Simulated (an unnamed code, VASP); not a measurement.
## Two plane-wave programs on Mn

```
Mn
1.0
     0.00000    2.47560    2.47560
     2.47560    0.00000    2.47560
     2.47560    2.47560    0.00000
Mn
2
Direct
  0.50000 0.50000 0.50000
  0.75000 0.75000 0.75000
```

Alike in both runs: functional PBE; k mesh 14 × 14 × 14; occupations gaussian, width 0.1 eV; no spin polarisation.

The unnamed code relaxed the structure, and its values are those at the end. VASP's run is a single point on that final structure, the one shown.

```csv
,VASP,unnamed code
version,VASP 6.6.1,unnamed code
potentials or method,"VASP PAW PBE potentials, release 64 (Mn_pv)","scalar-relativistic, plane waves, PAW"
plane-wave cutoff (eV),520,420
valence electrons in the cell,26,30
```

VASP gave:

```
gap on the k mesh at the Fermi level (eV) : none
pressure (GPa)                            : 0.5
```

**Question.** Estimate the unnamed code's values.

**Answer.** gap on the k mesh at the Fermi level (eV): none; pressure (GPa): 0.0.

A gap of «none» marks a metal or a gap that the smearing closes. With one functional, cell and mesh, what is left measures potentials, basis and numerics. The two sets of potentials don't hold the same shells in valence.

Caveats: the run has no spin polarisation. Spin polarisation is off, so any magnetic state and its effect on volume and gap are missing.
